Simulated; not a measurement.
Equation of state of rhenium, bcc

Theory: DFT, RPBE, plane waves (420 eV) with PAW, scalar-relativistic. (PAW data from PBE, frozen cores regenerated.)

The cell is scaled uniformly from the relaxed one, with fractional coordinates and shape fixed. Energies are extrapolated to zero smearing, pressures are those at the given smearing. Magnetic state: spin not included.

```tsv
V (Å³/atom)	E − E₀ (meV/atom)	P (GPa)
13.423	297.7	58.70
14.033	122.1	34.78
14.644	28.3	15.61
15.254	-0.1	0.25
15.864	24.1	-12.05
16.474	90.3	-21.88
17.084	190.1	-29.69
```

**Question.** Fit a third-order Birch-Murnaghan equation.

**Answer.** V₀ = 15.26 Å³/atom, B₀ = 342 GPa, B₀′ = 4.5.

Run times: 7 timed runs behind this (RPBE equation of state) took 0.95 to 1.4 s of wall time each (median 1 s), on 2 threads (processor not recorded). The program was a development build.
